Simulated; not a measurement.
The cell is an ordered 8-atom cell of Al4As3N on the zincblende lattice (I-42m); cell and atoms were relaxed with r2SCAN. It is tetragonal, I-42m (No. 121); a = 5.357 Å, c = 10.516 Å in the conventional setting, 18.86 Å³ an atom. N is surrounded by 4 Al at 1.96 Å; Al is surrounded by 1 N at 1.96 Å and 3 As at 2.42–2.49 Å; As is surrounded by 4 Al at 2.42 Å; As is surrounded by 4 Al at 2.49 Å.

```cif
data_structure
_symmetry_space_group_name_H-M 'I-42m'
_symmetry_Int_Tables_number 121
_cell_length_a 5.3571
_cell_length_b 5.3571
_cell_length_c 10.5162
_cell_angle_alpha 90.000
_cell_angle_beta 90.000
_cell_angle_gamma 90.000
_cell_volume 301.80
loop_
_atom_site_label
_atom_site_type_symbol
_atom_site_symmetry_multiplicity
_atom_site_Wyckoff_symbol
_atom_site_fract_x
_atom_site_fract_y
_atom_site_fract_z
_atom_site_occupancy
N1 N 2 a 0.00000 0.00000 0.00000 1
Al1 Al 8 i 0.29151 0.29151 0.39014 1
As1 As 4 d 0.50000 0.00000 0.25000 1
As2 As 2 b 0.50000 0.50000 0.00000 1
```

The questions ask for values computed with a plane-wave code on this geometry. The calculation is non-magnetic, and the structure need not be a phase that has been made.

Question: Is there a gap with PBE, and of what kind?

Answer: PBE gives an indirect gap of 0.72 eV, from Γ–X (0.60 of the way from Γ) to Γ; the least direct gap is 0.79 eV at Γ.

Question: What does PBE+SOC give for the gap (6×6×6 mesh)?

Answer: PBE+SOC gives an indirect gap of 0.708 eV, from Γ–X (0.59 of the way from Γ) to Γ; the least direct gap is 0.712 eV at Γ. Least and direct gap differ so little that the kind isn't settled. The gap differs by -0.01 eV from PBE's.

Question: How does the gap change from PBE to HSE06 (4×4×4)?

Answer: With HSE06 the valence top lies at Γ–X (0.59 of the way from Γ) and the conduction bottom at Γ, 1.40 eV higher; the smallest vertical gap, at Γ, is 1.47 eV. The gap differs by +0.68 eV from PBE's.

Question: How does the gap change from PBE to PBE0 (4×4×4)?

Answer: PBE0 gives an indirect gap of 2.05 eV, from Γ–X (0.59 of the way from Γ) to Γ; the least direct gap is 2.13 eV at Γ. The gap differs by +1.33 eV from PBE's.

Question: Roughly how does the cost of the PBE0 run (4×4×4) compare with r2SCAN's (6×6×6)?

Answer: About 14 times as much (9 core-minutes against 40 core-seconds, on 4 threads of Arm Neoverse V2 (shared host)).

Only the levels marked +SOC include spin-orbit coupling.

Where an edge lies off the special points, it is a point of the mesh or the k point where a search put PBE's edge or least direct gap, reused for the other functionals, whose own edges may lie a little apart; PBE's own value is read along its path and can be a few hundredths of an eV high.

The meshes of the hybrids are coarse, so their gaps aren't converged to the digits shown.
